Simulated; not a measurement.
# BP: a single-point run

Wanted: a converged single-point run for BP, and a check of what comes out. The structure is shown as the input types it. The cell is built on a prototype (CsCl type) and needn't be the phase found in nature.

Method: density functional or hybrid calculation with the settings of its input, plane waves.

10 further runs of the same task are left out: 6 for a known fault of the program, 4 that didn't finish.

## (1) The starting structure

The structure is cubic, space group Pm-3m (No. 221). The conventional cell has a = 2.708 Å, b = 2.708 Å, c = 2.708 Å, α = 90.00°, β = 90.00°, γ = 90.00°. B (site symmetry m-3m) is surrounded by 8 P at 2.35 Å. Around P (site symmetry m-3m) lie 8 B at 2.35 Å.

Structure file:

```cif
data_structure
_symmetry_space_group_name_H-M 'Pm-3m'
_symmetry_Int_Tables_number 221
_cell_length_a 2.7081
_cell_length_b 2.7081
_cell_length_c 2.7081
_cell_angle_alpha 90.000
_cell_angle_beta 90.000
_cell_angle_gamma 90.000
_cell_volume 19.86
loop_
_atom_site_label
_atom_site_type_symbol
_atom_site_symmetry_multiplicity
_atom_site_Wyckoff_symbol
_atom_site_fract_x
_atom_site_fract_y
_atom_site_fract_z
_atom_site_occupancy
B1 B 1 a 0.00000 0.00000 0.00000 1
P1 P 1 b 0.50000 0.50000 0.50000 1
```

## (2) Input and run

File input.yaml:

```yaml
crystal:
  lattice:
    - [2.7080526438, 0.0, 0.0]
    - [0.0, 2.7080526438, 0.0]
    - [0.0, 0.0, 2.7080526438]
  atoms:
    - { symbol: B, position: [0.0, 0.0, 0.0] }
    - { symbol: P, position: [0.5, 0.5, 0.5] }
kpoints:
  mp_grid: { grid: [6, 6, 6] }
hamiltonian:
  xc: r2scan
scf:
  occupations: { method: gaussian, width: 4 }
  n_extra_bands: 4
output:
  forces: true
  stress: true
  eigenvalues: true
```

Launch:

```sh
dft run input.yaml --threads 4 --pin off --max-ram 3686MiB --backend cpu --events-out ev --progress --plain --runs-dir out
```

What happens when this is run?

The program finished normally. It gives a pressure of 17 GPa, which is large; a structure far from rest gives such values too, whatever the setting.

In the input, scf.occupations.width is 4. Occupations are smeared over electronvolts, wider than many features of the bands.

To check: set scf.occupations.width to 0.2.

Timing: of two timed runs behind this (inputs of 2 atoms), the shorter needed 1 s of wall time and the longer 1.2 s, on 4 threads (processor not recorded). The program was a development build.
